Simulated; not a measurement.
**Calculated with an electronic-structure code: Cs₂MnS₂, settings compared**

input.yaml:

```yaml
crystal:
  lattice:
    - [0.0, 0.0, 6.55765]
    - [7.445542, 0.0, 0.0]
    - [3.722771, 7.026124, -3.278825]
  atoms:
    - { symbol: Mn, position: [0.25, 0.0, 0.0] }
    - { symbol: Mn, position: [0.75, 0.0, 0.0] }
    - { symbol: S, position: [0.90209, 0.27841, 0.80418] }
    - { symbol: S, position: [0.09791, 0.72159, 0.19582] }
    - { symbol: S, position: [0.59791, 0.08259, 0.19582] }
    - { symbol: S, position: [0.40209, 0.91741, 0.80418] }
    - { symbol: Cs, position: [0.14886, 0.19093, 0.29772] }
    - { symbol: Cs, position: [0.85114, 0.80907, 0.70228] }
    - { symbol: Cs, position: [0.35114, 0.48865, 0.70228] }
    - { symbol: Cs, position: [0.64886, 0.51135, 0.29772] }
  symmetry: { tolerance: 0.0003 }
kpoints:
  mp_grid: { grid: [3, 3, 3], shift: [0, 0, 0] }
magnetization:
  spin_polarized: false
scf:
  occupations: { method: fermi_dirac }
hamiltonian:
  pseudopotentials: { kind: paw }
  xc: pbe
basis:
  ecutwfc: 420
output:
  forces: true
  stress: true
  eigenvalues: true
  write_density: true
  write_potential: true
  elf: true
  volumetric_format: npy
```

The command:

```bash
dft run input.yaml --threads 1 --pin off --max-ram 2560MiB --backend cpu --events-out ev --progress --plain --runs-dir out
```

Origin of the cell: a known structure type with other elements, at an estimated volume, so it need not be a known compound.

The smearing width isn't typed, so it takes its default of 0.1 eV.

Output of this run (shortened):

```
Pseudopotentials: kind: paw
Pseudopotential: Mn, paw, valence charge 15, recommended cutoff 420 eV (normal), Mn.paw
Pseudopotential: S, paw, valence charge 6, recommended cutoff 420 eV (normal), S.paw
Pseudopotential: Cs, paw, valence charge 9, recommended cutoff 420 eV (normal), Cs.paw
Functional definition: PBE
  exchange = pbe_x(kappa = kappa, mu = beta*pi^2/3)
  correlation = pbe_c(beta = beta)
Crystal: 10 atoms, lattice volume = 343.052 Å³
Basis set: ecut = 420 eV, 6741 PW (Γ), exchange–correlation on 90×100×120 points (8 copies of the dense FFT grid, shifted against one another)
Bands: 55, of which v1, the nominal top of the filled ones, is band 45 counted from 1 (44 counted from 0)
Symmetry: 8 space group operations
Space group: Ibam (ITA 72), of the structure as read, at distance tolerance 2.1e-3 Å
[… 7 lines left out …]
Initial density: superposition of atomic densities (neutral atoms: chi_scale 0, normalization atom), corrected by the library's trained network
Functional: x = pbe(κ = 0.804, μ = 0.219515), c = pbe(β = 0.066725)
SCF iter   1: F=—  HF=-34093.882554 eV  Δρ=1.57e-3  dr2=9.95e-3
SCF iter   2: F=—  HF=-34093.890680 eV  Δρ=1.13e-3  dr2=1.88e-3
SCF iter   3: F=—  HF=-34093.890346 eV  Δρ=4.70e-4  dr2=3.70e-4
SCF iter   4: F=—  HF=-34093.890304 eV  Δρ=3.00e-4  dr2=1.15e-4
SCF iter   5: F=—  HF=-34093.890299 eV  Δρ=1.32e-4  dr2=2.27e-5
SCF iter   6: F=—  HF=-34093.890323 eV  Δρ=5.74e-5  dr2=4.11e-6
SCF iter   7: F=—  HF=-34093.890323 eV  Δρ=1.10e-5  dr2=2.69e-7
SCF iter   8: F=-34093.890323 eV  HF=-34093.890323 eV  Δρ=3.30e-6  dr2=2.89e-8
SCF 1 converged in 8 iterations: F = -34093.890323 eV  dr2 = 2.89e-8
SCF converged after 8 iterations
Free energy (F): -34093.890323 eV
Harris-Foulkes:  -34093.890323 eV  (|F-HF|=2.36e-8)
Internal energy: -34093.374057 eV  (E = F + TS)
E sigma→0 (E₀):  -34093.632190 eV
Entropy (-TS):   -0.516266 eV (-51.627 meV/atom)
Fermi energy:    6.309784 eV
--- Per-component energies (eV) ---
  E_band       = -910.964343
  E_kinetic    = 1596.773794
  E_local      = -8805.410906  (includes V_loc(G=0)·N_el)
  E_nonlocal   = 725.652306
  E_hartree    = 3710.322658
  E_xc         = -1307.304439
  E_vxc        = -1138.793671  (∫ρ·V_xc dr)
  E_paw        = -25272.885950  (= ΣΔE_a)
  E_vpaw       = -709.823553  (= ΣTr[D̂ρ^β])
  E_aug_tail   = -0.000017  (compensation charges beyond the density's cutoff)
  E_ewald      = -4740.521504
  E_smearing   = -0.516266  (= −TS)
  Σ components = -34093.890323   (vs F -34093.890323, Δ=0.00e0)
--- Forces (eV/Å), atoms counted from 1 ---
  atom   1  Mn     0.000000     0.000000     0.000000
  atom   2  Mn    -0.000000     0.000000    -0.000000
  atom   3  S     -1.419695     1.480094    -0.000000
[… 2 lines left out …]
  atom   6  S      1.419695     1.480094     0.000000
  atom   7  Cs    -0.102460    -0.085723    -0.000000
  atom   8  Cs     0.102460     0.085723     0.000000
  atom   9  Cs    -0.102460     0.085723    -0.000000
  atom  10  Cs     0.102460    -0.085723     0.000000
  max |Σ_I F_I| component: 4.30e-16 eV/Å
--- Stress (GPa, compression-positive) ---
       -3.483692      -0.000000       0.000000
       -0.000000      -3.845581      -0.000000
        0.000000      -0.000000      -6.939922
  P = ⅓ Tr σ = -4.7564 GPa (-47.564 kbar)
```

The same input was run again with these changes:

1. `hamiltonian.pseudopotentials` { kind: paw } → { kind: nc, accuracy: standard }; `kpoints.mp_grid.grid` [3, 3, 3] → [2, 2, 2]
2. `scf.initial_density.chi_scale` default → 0.1
3. `basis.xc_grid` default → 3; `hamiltonian.xc` pbe → lda
4. `scf.occupations.width` default → 0.01; `scf.lower_state_search` default → "off"

```csv
run,end,SCF iterations,P (GPa),max force component (eV/Å),moment (μB),ΔE(σ→0) (meV/atom)
base,converged,8,-4.76,1.480,–,0
1,converged,16,-5.83,2.191,–,–
2,converged,14,-4.76,1.480,–,0.00
3,converged,11,-7.76,1.712,–,–
4,converged,11,-5.00,1.523,–,1.61
```

Energies are compared only where functional, datasets, charge and starting cell are the same.

Not properties of the system: run 1 (too coarse or loose: `kpoints.mp_grid.grid` = [2, 2, 2]).

Caveats of the base run: no spin polarisation, so a magnetic state may lie lower; the k mesh is coarse if the cell is a metal.

Run 1: the cutoff lies below the datasets' advice.

The base run took 15 s of wall time on 1 CPU thread(s) of a shared host, from the program's own first density.
